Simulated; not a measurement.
## One structure, 3 elements: Sn3O, Sn3Se, Sn3Te

Plane-wave DFT with scalar-relativistic PAW potentials, cutoff 420 eV, Γ-centred meshes chosen by cell and gap, Gaussian smearing with energies taken to zero width. Every cell was relaxed (cell and atoms) in a run of its own, within the symmetry of its start. Functional: PBE.

All members share space group Fm-3m and the same sites; only the element on one set of sites changes (O, Se, Te). Members needn't be the stable form of their composition. Energies over the elements, where given, are against the elements' standard states in the same functional (H₂, N₂, O₂ and halogens uncorrected, Hg as a solid). The first member:

Space group Fm-3m (No. 225). a = 6.997 Å, b = 6.997 Å, c = 6.997 Å, α = 90.00°, β = 90.00°, γ = 90.00°
```json
{"atom": "Sn", "site": "4b", "symmetry": "m-3m", "x": "0.5000", "y": "0.0000", "z": "0.0000"}
{"atom": "Sn", "site": "8c", "symmetry": "-43m", "x": "0.2500", "y": "0.7500", "z": "0.7500"}
{"atom": "O", "site": "4a", "symmetry": "m-3m", "x": "0.0000", "y": "0.0000", "z": "0.0000"}
```

**Question.** How do size, gap and binding change down the group?

**Answer.**
```csv
compound,V (Å³/atom),a (Å),energy over elements (eV/atom)
Sn3O,21.41,6.997,0.111
Sn3Se,25.97,7.462,0.038
Sn3Te,28.12,7.662,0.072
```

Over the series the volume grows at each step down the group; all are metallic on the mesh; none is bound against its elements in this structure, and Se comes closest.

Spin-orbit coupling is left out, which matters for the bands of heavy elements.

Cost: 7 timed runs behind this (inputs of 2 to 4 atoms) took 6.6 to 66 s of wall time each (median 19 s), on one thread of Arm Neoverse V1 or Arm Neoverse V2 (where recorded). Launch command of the longest: `dft run input.yaml --threads 1 --pin off --max-ram 2560MiB --backend cpu --events-out ev --progress --plain --runs-dir out`. Some hosts were shared, so the times are rough. The program was a development build.
